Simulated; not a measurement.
# Two states of MnSb

```
Mn Sb
1.0
     2.84911    2.84911    0.00000
    -2.84911    2.84911    0.00000
     0.00000    0.00000    5.69821
Mn Sb
2 2
Direct
  0.00000 0.00000 0.00000
  0.50000 0.50000 0.50000
  0.00000 0.00000 0.50000
  0.50000 0.50000 0.00000
```

Method: PBE, with U_eff = 4.22 eV on Mn d (all-electron-ortho-atomic projectors); PAW, plane waves to 420 eV, 6×6×4 Γ-centred mesh, fermi-dirac occupations (width 0.1 eV), atoms fixed.

State A: Mn1 up, Mn2 down (collinear spin). State B: Mn1 down, Mn2 down (collinear spin).

Question: Which state is lower, and how do they differ?

Answer: State B is lower by 35.5 meV an atom at zero smearing; in free energy at this smearing B lies -34.0 meV an atom from A.

| state | free energy (meV/atom) | largest moment in a small sphere (μB) | net moment (μB/cell) | gap on mesh (eV) | pressure (GPa) | largest force (eV/Å) |
| --- | --- | --- | --- | --- | --- | --- |
| A | 34.0 | 4.36 | 0.00 | metal | 3.8 | 0.00 |
| B | 0.0 | 4.37 | 8.35 | metal | 3.4 | 0.00 |

Origin: a known structure type with other elements, at an estimated volume, so it need not be a known compound.

Time and hardware: of two timed runs behind this (inputs of 4 atoms), the shorter took 49 s of wall time and the longer 61 s, on one thread (processor not recorded). The program was a development build.
